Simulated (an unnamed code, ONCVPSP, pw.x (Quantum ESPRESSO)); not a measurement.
## aluminium: does the ONCV potential hold in the solid?

Al, optimised norm-conserving Vanderbilt (ONCV), made with ONCVPSP 4.0.1 (PBE, scalar-relativistic). Core [Ne], reference 3s2 (charge +1). Waves: 3s: rc 1.80 bohr, ncon 4, nbas 8, qcut 4.6 1/bohr, 2 projectors, debl 2 Ha; p scattering state at 0.34 Ha: rc 1.50 bohr, ncon 4, nbas 7, qcut 6.2 1/bohr, local; d scattering state at 0.39 Ha: rc 1.70 bohr, ncon 4, nbas 7, qcut 5.6 1/bohr, 2 projectors, debl 0.4 Ha. Local part: the p channel. Core correction: Teter function, fcfact 4.5, rcfact 1.5.

Crystal test: bcc Al in pw.x 7.5, no spin, 14³ k-points, Fermi–Dirac smearing 0.01 Ry, cutoffs 50/200 Ry. The reference is all-electron LAPW (unnamed code) with the same functional, mesh and smearing; V0 and B0 come from Birch–Murnaghan fits to the pressures at five volumes. Errors are pseudo minus all-electron; Δ is the rms difference of the E(V) curves that follow from these fits, minima aligned, over ±6 % about the mean V0. Mesh and smearing are coarse, so the numbers serve the comparison and aren't converged zero-temperature values; the lattice is a test structure that the element need not adopt.

All-electron: a0 = 3.237 Å (V0 = 16.96 Å³/atom), B0 = 68.4 GPa.

How far does the potential miss the all-electron equation of state?

mean pressure error (GPa): -4.08. The pressure does not cross zero within the volumes sampled, so no fit is given. This is a poor potential for the solid.

| V (Å³/atom) | P all-electron (GPa) | P pseudo (GPa) |
| --- | --- | --- |
| 16.098 | 4.02 | -0.52 |
| 16.521 | 1.91 | -2.38 |
| 16.945 | 0.07 | -3.99 |
| 17.369 | -1.53 | -5.38 |
| 17.792 | -2.94 | -6.58 |

At the middle volume, how do free energy and pressure move when the wave cutoff is lowered (ecutrho kept at four times it)?

| cutoff (Ry) | shift of F (meV/atom) | shift of P (GPa) |
| --- | --- | --- |
| 22 | +60.4 | -0.02 |
| 30 | +25.5 | -0.50 |
| 40 | +2.0 | -0.12 |

The run at the middle volume (104 k-points, 7 iterations) took about 4.2 s on one core of a shared host (Intel(R) Xeon(R) 6975P-C, 192 threads, 1488 GiB, load 54).
